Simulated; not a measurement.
All numbers below come from DFT PBE, scalar-relativistic, plane waves, PAW. Settings: cutoff 420 eV, Γ-centred meshes spaced at most about 0.3 Å⁻¹, and about 0.25 Å⁻¹ or finer for metals (2π included), Gaussian smearing. No spin polarisation in the final relaxations.

All energies are static (0 K, no zero-point motion). All come from trial cells, and lower structures may exist.

Task: These unrelaxed guesses for Al3Cu are each relaxed within their symmetry. Order them by the energy at which they end, lowest first.
A.

```
Al Cu
1.0
     1.38132    0.79750    9.02273
    -1.38132    0.79750    9.02273
     0.00000   -1.59501    9.02273
Al Cu
3 1
Cartesian
  0.0000 0.0000 20.3011
  0.0000 0.0000 6.7670
  0.0000 0.0000 13.5341
  0.0000 0.0000 0.0000
```

B.

```
Al Cu
1.0
     2.76800    0.00000    0.00000
    -1.38400    2.39716    0.00000
     0.00000    0.00000    8.98782
Al Cu
3 1
Direct
  0.33333 0.66667 0.00000
  0.66667 0.33333 0.25000
  0.66667 0.33333 0.75000
  0.33333 0.66667 0.50000
```

C.

```
Al Cu
1.0
    -1.95348    1.95348    3.90696
     1.95348   -1.95348    3.90696
     1.95348    1.95348   -3.90696
Al Cu
3 1
Direct
  0.00000 0.00000 0.00000
  0.75000 0.25000 0.50000
  0.25000 0.75000 0.50000
  0.50000 0.50000 0.00000
```

Result: A (ends in R-3m, 0 meV/atom), C (ends in I4/mmm, TiAl3 (D0_22) type, 15 meV/atom), B (ends in P-6m2, 36 meV/atom).

With atoms moved at random, R-3m came back. Other cells relaxed within their symmetry can be saddle points. Some structure types and database cells were kept out of the candidates from the start, so a known form may be missing.

Run times: 3 of the runs behind this (PBE cell relaxation; inputs of 4 atoms) took 49 to 96 s of wall time each, on one thread of Intel Xeon Platinum 8488C (Sapphire Rapids). Launch command: `dft run input.yaml --threads 1 --pin off --max-ram 2560MiB --backend cpu --events-out ev --progress --plain --runs-dir out`. The hosts were shared, and the program was a development build.
